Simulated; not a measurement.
A plane-wave DFT run (scalar-relativistic PAW potentials unless the input names others): input and command.

```yaml
crystal:
  lattice:
    - [0.0, 3.3763686734, 3.3763686734]
    - [3.3763686734, 0.0, 3.3763686734]
    - [3.3763686734, 3.3763686734, 0.0]
  atoms:
    - { symbol: "Y", position: [0.0, 0.0, 0.0] }
    - { symbol: Hg, position: [0.25, 0.25, 0.25] }
basis:
  ecutwfc: 420
kpoints:
  mp_grid: { grid: [14, 14, 14] }
hamiltonian:
  xc: pbe
  hubbard: { sites: [{ species: Hg, l: f, u_eff: 30.0 }] }
scf:
  occupations: { method: gaussian, width: 0.1 }
  max_iter: 100
output:
  forces: true
  eigenvalues: true
  stress: true
```

```bash
dft run input.yaml --threads 1 --pin off --max-ram 2560MiB --backend cpu --events-out ev --progress --plain --runs-dir out
```

Task: Will this input run?

Result: The program refuses it, because of a U on a shell that isn't there (hamiltonian.hubbard: not typed → {"sites": [{"species": "Hg", "l": "f", "u_eff": 30.0}]}). Without that key it is accepted.

Abridged log:
```
Error: inconsistent input (hamiltonian.hubbard.sites[].l, hamiltonian.hubbard.sites[].shell): hamiltonian.hubbard: the Hg pseudopotential carries no l=3 pseudo-atomic shell — pick an l its table provides
```